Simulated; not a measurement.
The calculation used an electronic-structure code, DFT PBE, scalar-relativistic, plane waves, PAW. All cells share a 420 eV cutoff and Γ-centred k meshes spaced at most about 0.3 Å⁻¹ (about 0.25 or finer for metals, 2π included). Spin is collinear in cells that carry moments; the others ran without spin or lost their moments.

Each guess is relaxed in cell and atoms at zero pressure, on a coarse mesh first where it starts far from rest and then on a converged one. The steps can't lower the symmetry of the start, but it can rise. Energies are static (0 K, no zero-point motion).

Two unrelaxed guesses for NbGaSe3:

A.

```cif
data_structure
_symmetry_space_group_name_H-M 'Pm-3m'
_symmetry_Int_Tables_number 221
_cell_length_a 4.6533
_cell_length_b 4.6533
_cell_length_c 4.6533
_cell_angle_alpha 90.000
_cell_angle_beta 90.000
_cell_angle_gamma 90.000
_cell_volume 100.76
loop_
_atom_site_label
_atom_site_type_symbol
_atom_site_symmetry_multiplicity
_atom_site_Wyckoff_symbol
_atom_site_fract_x
_atom_site_fract_y
_atom_site_fract_z
_atom_site_occupancy
Nb1 Nb 1 b 0.50000 0.50000 0.50000 1
Ga1 Ga 1 a 0.00000 0.00000 0.00000 1
Se1 Se 3 c 0.50000 0.50000 0.00000 1
```

B.

```cif
data_structure
_symmetry_space_group_name_H-M 'P6/mmm'
_symmetry_Int_Tables_number 191
_cell_length_a 5.2535
_cell_length_b 5.2535
_cell_length_c 5.3482
_cell_angle_alpha 90.000
_cell_angle_beta 90.000
_cell_angle_gamma 120.000
_cell_volume 127.83
loop_
_atom_site_label
_atom_site_type_symbol
_atom_site_symmetry_multiplicity
_atom_site_Wyckoff_symbol
_atom_site_fract_x
_atom_site_fract_y
_atom_site_fract_z
_atom_site_occupancy
Nb1 Nb 1 b 0.00000 0.00000 0.50000 1
Ga1 Ga 1 a 0.00000 0.00000 0.00000 1
Se1 Se 3 f 0.50000 0.00000 0.00000 1
```

**Question.** Where do they end, and which end is lower?

**Answer.** A ends lower, by 1.28 eV/atom. A: Pm-3m at 20.2 Å³/atom → Pm-3m (cubic perovskite type) at 26.2 Å³/atom; B: P6/mmm at 25.6 Å³/atom → P6/mmm at 28.6 Å³/atom. Counting Se atoms around Ga and Nb (those within 1.25 times the shortest such distance or 1.15 times the sum of covalent radii, 1.27 where that leaves under three; the shortest distance is added where it exceeds 1.18 times the sum of covalent radii), the end of A has Nb 6, Ga 12 from 3.6 Å and the end of B has Nb 12 from 3.8 Å, Ga 6. End of A. Conventional cell: a = 5.079 Å. Nb has 6 Se at 2.54 Å; Ga has 12 Se at 3.59 Å (long against covalent radii, as for large ions); around Se lie 2 Nb at 2.54 Å, 4 Ga at 3.59 Å and 8 Se at 3.59 Å. End of B. Conventional cell: a = 5.694 Å, c = 5.085 Å. Around Nb lie 2 Ga at 2.54 Å; Ga has 2 Nb at 2.54 Å and 6 Se at 2.85 Å; Se is surrounded by 4 Se at 2.85 Å and 2 Ga at 2.85 Å.

Ends held by symmetry can be saddle points. Another magnetic order may lie lower.
